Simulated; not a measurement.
## Mo-97 nuclear quadrupole resonance in Te₄Mo₃ at a changed volume

Cell: a diffraction structure from the COD, relaxed with PBE at fixed cell and then changed (volume scaled by 0.94, ions relaxed).

Space group R-3:H (No. 148); a = 9.9712, c = 11.4357 Å, γ = 120.00°.

| site | Wyckoff | site symmetry | x | y | z |
| --- | --- | --- | --- | --- | --- |
| Te1 | 6c | 3. | 0.0000 | 0.0000 | 0.2991 |
| Te3 | 18f | 1 | 0.2897 | 0.3262 | 0.5821 |
| Mo | 18f | 1 | 0.5232 | 0.3543 | 0.4349 |

One atom of each set is listed; the run and its k-mesh use a cell of 14 atoms with edges of 6.90, 6.90, 6.90 Å.

Level of theory: DFT, PBE, plane waves and PAW, scalar-relativistic, 420 eV cutoff, Γ-centred 5×5×5 k-points, Fermi–Dirac smearing 0.05 eV.

Mo-97: I = 5/2, Q = 255.0 mb (year-2017 value). Static lattice, zero field.

Question: The simulated lines lie at 4.90, 7.71 MHz. What are |C_Q|, η and |V_zz| at Mo?

Answer: For I = 5/2 and η = 0 the lines are 3|C_Q|/20 and twice that; η pulls their ratio below 2. Here |C_Q| = 26.8 MHz, η = 0.48 and |V_zz| = 4.34 × 10²¹ V/m². The calculation gives V_zz positive; the lines don't show the sign. The site has 4 Mo at 2.68–2.79 Å, 5 Te at 2.70–2.78 Å.

The run finds no gap above 0.1 eV (a metal, or nearly one), so the gradients can move by 10 % or more with the k-mesh. Without spin–orbit coupling the gradients at and beside Te can be off by some per cent, at some sites by more. At this changed cell the PBE pressure is 6 GPa.

The run behind this (14 atoms in its input) took 42 s (wall time) on 4 threads of Intel Xeon 6975P-C (Granite Rapids), with a peak memory of 1.7 GiB. The command was `dft run input.yaml --threads 4 --pin off --max-ram 8192MiB --backend cpu --events-out ev --progress --plain --runs-dir out`. The host was shared with other jobs. The program was a development build.
